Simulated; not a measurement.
input.yaml

```yaml
crystal:
  lattice:
    - [5.5827825016, 0.0, 0.0]
    - [-2.7913912508, 4.8348314702, 0.0]
    - [0.0, 0.0, 18.3807939549]
  atoms:
    - { symbol: Cs, position: [0.0, 0.0, 1.0] }
    - { symbol: Cs, position: [0.0, 0.0, 0.5] }
    - { symbol: Cs, position: [0.3333333333, 0.6666666667, 0.25] }
    - { symbol: Cs, position: [0.6666666667, 0.3333333333, 0.75] }
hamiltonian:
  xc: r2scan
  pseudopotentials:
    kind: paw
    paw:
      Cs: "pseudopotentials/Cs.paw"
basis:
  ecutwfc: 500
  fft_grid_basis: typed
kpoints:
  mp_grid: { grid: [9, 9, 3], shift: [0, 0, 0] }
magnetization:
  spin_polarized: false
scf:
  occupations: { method: fermi_dirac, width: 0.1 }
```

Terminal output

```
Engine: dft, x86_64-unknown-linux-gnu
Pseudopotentials: kind: paw
Pseudopotential: Cs, paw, valence charge 9, recommended cutoff 500 eV (meta_gga) 
Functional definition: r2SCAN
  parameter k0 = 0.174
  parameter k1 = 0.065
  parameter a1 = 4.9479
  exchange = r2scan_x(k0 = k0, k1 = k1, a1 = a1)
  correlation = r2scan_c
Crystal: 4 atoms, lattice volume = 496.131 Å³
Basis set: ecut = 500 eV, 12577 PW (Γ), exchange–correlation on 180×180×540 points (64 copies of the dense FFT grid, shifted against one another)
Bands: 22, of which v1, the nominal top of the filled ones, is band 18 counted from 1 (17 counted from 0)
Symmetry: 24 space group operations
Space group: P63/mmc (ITA 194), of the structure as read, at distance tolerance 7.9e-5 Å
k-points: 24 of 243
Non-local potential: Cs, projectors of the file, l = 0: 3, l = 1: 2, l = 2: 2, l = 3: 2
PAW form: soft (Blöchl's): semilocal exchange-correlation on the pseudo side does not see the compensation charge
PAW frozen core: Cs, regenerated for the run's functional (the file was generated under x = pbe(κ = 0.804, μ = 0.2195149727645171), c = pbe(β = 0.06672455060314922))
PAW one-centre angular grid: Cs, 302 points (default); XC on 160 Gauss nodes
Initial density: superposition of atomic densities (neutral atoms: chi_scale 0, normalization atom), corrected by the library's trained network
Initial wavefunctions: pseudopotential atomic-orbital guess
Functional: x = r2scan, c = r2scan; τ floored in thin density (d = 2e-4 eV/Å³)
SCF iter   1: F=—  HF=-22743.755345 eV  |F-HF|=—  |Δ(HF+E_count)|=         —  Δρ=2.14e-3  dr2=2.84e-2  dr2_τ=6.50e-4  ethr=1.77e-3  ⟨swp⟩=6.9  Hψ=2616  notcnv=0
SCF iter   2: F=—  HF=-22743.763615 eV  |F-HF|=—  |Δ(HF+E_count)|=   8.27e-3  Δρ=1.12e-3  dr2=9.43e-3  dr2_τ=3.75e-4  ethr=7.88e-5  ⟨swp⟩=2.0  Hψ=1198  notcnv=0
SCF iter   3: F=—  HF=-22743.766294 eV  |F-HF|=—  |Δ(HF+E_count)|=   2.68e-3  Δρ=2.88e-4  dr2=1.48e-3  dr2_τ=3.07e-5  ethr=2.62e-5  ⟨swp⟩=2.0  Hψ=880  notcnv=0
SCF iter   4: F=—  HF=-22743.767134 eV  |F-HF|=—  |Δ(HF+E_count)|=   8.40e-4  Δρ=1.17e-4  dr2=2.18e-4  dr2_τ=5.97e-6  ethr=4.11e-6  ⟨swp⟩=2.0  Hψ=973  notcnv=0
SCF iter   5: F=—  HF=-22743.767109 eV  |F-HF|=—  |Δ(HF+E_count)|=   2.49e-5  Δρ=2.50e-5  dr2=8.04e-6  dr2_τ=1.03e-7  ethr=6.06e-7  ⟨swp⟩=2.0  Hψ=929  notcnv=0
SCF iter   6: F=—  HF=-22743.767170 eV  |F-HF|=—  |Δ(HF+E_count)|=   6.10e-5  Δρ=1.46e-5  dr2=4.94e-6  dr2_τ=8.86e-9  ethr=2.23e-8  ⟨swp⟩=2.3  Hψ=1058  notcnv=0
SCF iter   7: F=—  HF=-22743.767170 eV  |F-HF|=—  |Δ(HF+E_count)|=   1.51e-7  Δρ=6.01e-6  dr2=7.44e-7  dr2_τ=1.70e-9  ethr=1.37e-8  ⟨swp⟩=2.1  Hψ=943  notcnv=0
SCF iter   8: F=-22743.767169 eV  HF=-22743.767169 eV  |F-HF|=1.84e-8  |Δ(HF+E_count)|=   6.60e-7  Δρ=1.27e-6  dr2=2.57e-8  dr2_τ=1.95e-10  ethr=2.78e-10  ⟨swp⟩=1.3  Hψ=1565  notcnv=0
SCF 1 converged in 8 iterations: F = -22743.767169 eV  dr2 = 2.57e-8
SCF converged after 8 iterations
Free energy (F): -22743.767169 eV
Harris-Foulkes:  -22743.767169 eV  (|F-HF|=1.84e-8)
Internal energy: -22743.616428 eV  (E = F + TS)
E sigma→0 (E₀):  -22743.691799 eV
Entropy (-TS):   -0.150741 eV (-37.685 meV/atom)
Fermi energy:    2.005342 eV
--- Per-component energies (eV) ---
  E_band       = -399.101047
  E_kinetic    = 563.004317
  E_local      = -1627.724924  (includes V_loc(G=0)·N_el)
  E_nonlocal   = 117.046836
  E_hartree    = 571.352018
  E_xc         = -643.302410
  E_vxc        = -542.203595  (∫ρ·V_xc dr)
  E_paw        = -20373.210792  (= ΣΔE_a)
  E_vpaw       = -79.169289  (= ΣTr[D̂ρ^β])
  E_aug_tail   = -0.000001  (compensation charges beyond the density's cutoff)
  E_vtau       = 27.242902  (kinetic-family band-sum trace: ∫τ·v_τ [+ j·A + Jᵃ·Aᵃ] dr)
  E_ewald      = -1350.980990
  E_core_change = 0.199517  (= ΣΔE_core)
  E_smearing   = -0.150741  (= −TS)
  E_closure    = 0.000000  (closes the sum)
  Σ components = -22743.767169   (vs F -22743.767169, Δ=0.00e0)
```

Command:

```sh
dft run input.yaml --threads 1 --pin off --max-ram 3584MiB --backend cpu --events-out ev --progress --plain --runs-dir out
```

On 1 thread of Intel(R) Xeon(R) Platinum 8259CL CPU @ 2.50GHz (Skylake/Cascade Lake) (shared host) this took about 56 s of wall time and 55 s of CPU time.
